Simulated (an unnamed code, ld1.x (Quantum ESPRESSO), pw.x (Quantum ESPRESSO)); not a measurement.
## From atom to crystal: TM potential for Si (Z = 14)

| Item | Value |
| --- | --- |
| Element | silicon |
| Generator | ld1.x (Quantum ESPRESSO) 7.5 |
| Type | norm-conserving Troullier–Martins (Kleinman–Bylander form) |
| Functional | PBE |
| Relativity | scalar-relativistic |
| Frozen core | [Ne] |
| Valence charge | 4 |
| Reference configuration | 3s2 3p2 |
| Partial waves | 3s (bound): rc 1.90 bohr; 3d channel at 0.05 Ry: rc 2.16 bohr; 3p (bound): rc 2.44 bohr |
| Local potential | the p channel |
| Core correction | Bessel-smoothed model core, default radius (core density twice the valence density) |

Crystal test: fcc Si in pw.x 7.5, no spin, 15³ k-points, Fermi–Dirac smearing 0.01 Ry, cutoffs 50/200 Ry. The reference is all-electron LAPW (unnamed code) with the same functional, mesh and smearing; V0 and B0 come from Birch–Murnaghan fits to the pressures at five volumes. Errors are pseudo minus all-electron; Δ is the rms difference of the E(V) curves that follow from these fits, minima aligned, over ±6 % about the mean V0. Mesh and smearing are coarse, so the numbers serve the comparison and aren't converged zero-temperature values; the lattice is a test structure that the element need not adopt.

All-electron: a0 = 3.869 Å (V0 = 14.48 Å³/atom), B0 = 82.7 GPa.

Q: How far does the potential miss the all-electron equation of state?

A: mean pressure error (GPa): -0.13; a0 (Å): 3.867; a0 error (%): -0.05; B0 error (%): +0.3; Δ (meV/atom): 0.4.

```
V (Å³/atom)  P all-electron (GPa)  P pseudo (GPa)
     13.704                  5.12            4.98
     14.064                  2.56            2.43
     14.425                  0.32            0.20
     14.786                 -1.65           -1.77
     15.146                 -3.38           -3.50
```

Q: At the middle volume, how do free energy and pressure move when the wave cutoff is lowered (ecutrho kept at four times it)?

A:

| cutoff (Ry) | shift of F (meV/atom) | shift of P (GPa) |
| --- | --- | --- |
| 22 | +58.7 | -0.60 |
| 30 | +19.1 | -1.00 |
| 40 | +0.6 | -0.09 |

The run at the middle volume (120 k-points, 6 iterations) took about 11 s on one core of a shared host (Intel(R) Xeon(R) Processor @ 2.60GHz, 24 threads, 32 GiB, load 9).
